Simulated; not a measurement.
Level of theory: DFT PBE, scalar-relativistic, plane waves, PAW. Settings: cutoff 420 eV, Γ-centred meshes spaced at most about 0.3 Å⁻¹, and about 0.25 Å⁻¹ or finer for metals (2π included), Gaussian smearing. Cells run with spin keep no moment; the others have no spin polarisation.

These are static total energies at zero pressure.

Compare these two cells of Al₄CoRu₃, each relaxed at this level.

A.

```
Al Co Ru
1.0
    -2.97317    2.97317    2.97317
     2.97317   -2.97317    2.97317
     2.97317    2.97317   -2.97317
Al Co Ru
4 1 3
Cartesian
  1.4866 -1.4866 1.4866
  1.4866 1.4866 1.4866
  1.4866 1.4866 -1.4866
  -1.4866 1.4866 1.4866
  0.0000 0.0000 0.0000
  0.0000 2.9732 0.0000
  0.0000 0.0000 2.9732
  2.9732 0.0000 0.0000
```

B.

```
Al Co Ru
1.0
     4.19935    0.00000    0.00000
     0.00000    4.19935    0.00000
     0.00000    0.00000    5.95317
Al Co Ru
4 1 3
Cartesian
  2.0997 0.0000 4.4410
  0.0000 2.0997 4.4410
  2.0997 0.0000 1.5122
  0.0000 2.0997 1.5122
  0.0000 0.0000 2.9766
  0.0000 0.0000 0.0000
  2.0997 2.0997 0.0000
  2.0997 2.0997 2.9766
```

Question: Which form is favoured at zero pressure, and by what margin per atom?

Answer: They are level within the accuracy (1 meV/atom apart, with B the lower in these runs). A has space group Im-3m (No. 229), 13.1 Å³/atom and no gap on its mesh; B has space group P4/mmm (No. 123), 13.1 Å³/atom and no gap. Counting all near atoms (those within 1.25 times the shortest distance at each site; a plus sign parts nearer from farther groups), A and B both have Al 8+6, Co 8+6, Ru 8+6. Both come from invented guesses. Shaken at random and relaxed again, B came back.

For metals, differences of a few meV/atom aren't resolved. Cells without such a test can be saddle points.
